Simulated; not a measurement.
Computed with DFT PBE, scalar-relativistic, plane waves, PAW. The final run on the 7-atom cell used 420 eV, a Γ-centred 8×8×6 mesh, 0.10 eV smearing and no spin polarisation.

Energies over the elements count from the elements' standard structures at the same level, with no fitted energy shifts.

Question: Find a candidate monoclinic metal made of Bi and Se, with a formation energy near −0.15 eV/atom and a density near 6.59 g/cm³, in a cell of 7 atoms. Its symmetry should be C2/m (No. 12).

Answer: Bi₂Se₅, space group C2/m (No. 12). Around Bi lie 3 Se at 2.79–2.88 Å, 2 Se at 3.13 Å and 2 Se at 3.49 Å; Se on a site of symmetry m has 1 Se at 2.37 Å and 1 Se at 2.78 Å; Se on a second site of symmetry m is surrounded by 3 Bi at 2.79–2.88 Å; Se on a site of symmetry 2/m has 2 Se at 2.78 Å and 4 Bi at 3.13 Å.

```
CELL_PARAMETERS angstrom
7.05611 -2.07601 0.00000
7.05611 2.07601 0.00000
-1.64614 0.00000 6.98606
ATOMIC_POSITIONS crystal
Bi 0.63033 0.63033 0.84907
Bi 0.36967 0.36967 0.15093
Se 0.94501 0.94501 0.60225
Se 0.74148 0.74148 0.22516
Se 0.25852 0.25852 0.77484
Se 0.05499 0.05499 0.39775
Se 0.00000 0.00000 0.00000
```

| Item | Value |
| --- | --- |
| Volume per atom | 29.24 Å³ |
| Density | 6.59 g/cm³ |
| Formation energy | −0.15 eV/atom |
| Gap on the 8×8×6 mesh of the 7-atom cell | 0 eV (a metal) |

It was reached by relaxing an invented guess, and it needn't be the stable form of this composition. Other answers may fit too; this one was computed.

Spin–orbit coupling, which can matter for Bi, is left out. The reference form of Se is held partly by dispersion forces, which this level lacks. A structure relaxed within its symmetry needn't be a true minimum.

Timing: of two of the runs behind this (inputs of 7 atoms; 1 unconverged or failed), the shorter lasted 85 s of wall time and the longer 3.7 min, on 1 to 4 threads of Intel Xeon at 2.5 GHz (Skylake/Cascade Lake). Launch command of the longer: `dft run input.yaml --threads 1 --pin off --max-ram 2560MiB --backend cpu --events-out ev --progress --plain --runs-dir out`. The hosts were shared with other jobs. The program was a development build.
